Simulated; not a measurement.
## YSe: what a change of element does

Computed with an electronic-structure code (plane waves, PAW, 420 eV cutoff): PBE, scalar-relativistic, spin polarisation where moments were expected, Gaussian smearing of 0.05 eV.

YSe was relaxed to zero pressure in the rocksalt structure.

The structure is cubic, space group Fm-3m (No. 225). The conventional cell has a = 5.770 Å, b = 5.770 Å, c = 5.770 Å, α = 90.00°, β = 90.00°, γ = 90.00°. Y (site symmetry m-3m) is surrounded by 6 Se at 2.88 Å. Se (site symmetry m-3m) has 6 Y at 2.88 Å as nearest neighbours. Neighbours are those within 15 % of a site's shortest distance, so a longer bond may be listed from one end only.

Results for YSe: a (Å) 5.770, V (Å³/atom) 24.01, shortest unlike bond (Å) 2.88, gap (eV) metal, B0 (GPa) 78, E_f (eV/atom) -1.78.

Q: All Se is replaced by Te and the cell relaxed again in the same space group. What comes out?

A: YTe: a (Å) 6.167, V (Å³/atom) 29.32, shortest unlike bond (Å) 3.08, gap (eV) metal, B0 (GPa) 62, E_f (eV/atom) -1.32.

The volume changes by +22.1 %, or +6.9 % in mean length, and the shortest unlike bond by 0.20 Å. The bulk modulus goes from 78.2 to 62.0 GPa, as V^−1.2: with like bonding the larger cell is the softer. The formation energy moves by 0.46 eV/atom, so YSe is the more strongly bound against its own elements. That goes with its larger difference in electronegativity (Pauling: Se 2.55, Te 2.10, Y 1.22).

E_f is the formation energy from the elements run alike, at 0 K, without zero-point energy or dispersion between the molecules, chains or layers of the solid elements; it is good to about 0.01 eV/atom as a calculation.

All runs used the PAW datasets of the set soft_2.

Cost: 16 of the runs behind this (PBE single point; inputs of 2 atoms) needed 1 to 14 s of wall time each (median 1.7 s), on 2 threads of Arm Neoverse V2 or Intel Xeon at 2.7 GHz. Launch command: `dft run input.yaml --threads 2 --pin off --max-ram 2662MiB --backend cpu --events-out ev --progress --plain --runs-dir out`. The hosts were shared, so the times are rough. The program was a development build.
